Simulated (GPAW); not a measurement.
Wanted: an ASE script for a GPAW 26.7.0 run.

```
Task                : optical spectrum
Functional          : RPBE
Potentials or basis : the program's PAW data sets (release 1.2.1) made for this functional
Cutoff              : 600 eV
Basis               : pw
k mesh              : 7 × 7 × 6
Occupations         : fermi-dirac, width 0.001 eV
Spin                : no spin polarisation
Response ecut       : 50 eV
Eta                 : 0.1 eV
Maxiter             : 150
Response k mesh     : 18 × 18 × 13
Domega0             : 0.05 eV
Omega2              : 10 eV
Kernel              : RPA
Scissors            : 0 eV
Response bands      : 25
Directions          : ["x", "z"]
Intraband           : no
```

GaF:

```
Ga F
1.0
     2.88766    0.00000    0.00000
     0.00000    2.88766    0.00000
     0.00000    0.00000    3.91613
Ga F
1 1
Direct
  0.00000 0.00000 0.00000
  0.50000 0.50000 0.50000
```

The cell was built by a generator and needn't be a form met in nature.

One way to write it, as run:

run.py

```python
from ase import Atoms
from ase.dft.bandgap import bandgap
from ase.io import write
from gpaw import GPAW, PW
from gpaw.response.df import DielectricFunction

atoms = Atoms(['Ga', 'F'],
              cell=[[2.8876551, 0.0, 0.0],
                    [0.0, 2.8876551, 0.0],
                    [0.0, 0.0, 3.9161309]],
              scaled_positions=[[0.0, 0.0, 0.0],
                                [0.5, 0.5, 0.5]],
              pbc=True)

calc = GPAW(mode=PW(600),
            xc='RPBE',
            kpts={'size': (7, 7, 6), 'gamma': True},
            occupations={'name': 'fermi-dirac', 'width': 0.001},
            nbands=13,
            convergence={'density': 1e-06},
            maxiter=150,
            txt='gpaw.txt')
atoms.calc = calc
energy = atoms.get_potential_energy()
calc.write('gs.gpw')
write('result.traj', atoms)
print(f'Energy: {energy:.6f} eV')
print('Fermi level:', round(calc.get_fermi_level(), 4), 'eV')
print(f'Gap: {bandgap(calc)[0]:.4f} eV, direct: {bandgap(calc, direct=True)[0]:.4f} eV')

dense = calc.fixed_density(kpts={'size': (18, 18, 13), 'gamma': True},
                           nbands=31, convergence={'bands': 25, 'eigenstates': 1e-7},
                           update_fermi_level=True, txt='dense.txt')
dense.write('dense.gpw', mode='all')

df = DielectricFunction('dense.gpw', frequencies={'type': 'nonlinear', 'domega0': 0.05, 'omega2': 10},
                        eta=0.1, ecut=50, nbands=25, intraband=False, txt='df.txt')
for direction in ['x', 'z']:
    df.get_dielectric_function(xc='RPA', direction=direction, filename=f'df_{direction}.csv')
    e0, e = df.get_macroscopic_dielectric_constant(xc='RPA', direction=direction)
    print(f'{direction}: static eps {e0:.4f} without, {e:.4f} with local fields')
```

Potentials or basis: the program's PAW data sets (release 1.2.1) made for this functional, pw.

Run with:

```sh
$ OMP_NUM_THREADS=1 python run.py
```

It gave:

```json
{
  "Band gap on the k mesh": "0.73 eV, indirect (least direct gap 2.00 eV)"
}
```

Caveat: the long-wavelength limit can be off by a per cent or two; independent-particle spectra lack excitons; an odd mesh through Γ misses points on the zone boundary, where band edges often lie.

It took 4 min on 1 thread of Arm Neoverse V1, with other jobs on the host, peak memory 0.58 GiB.
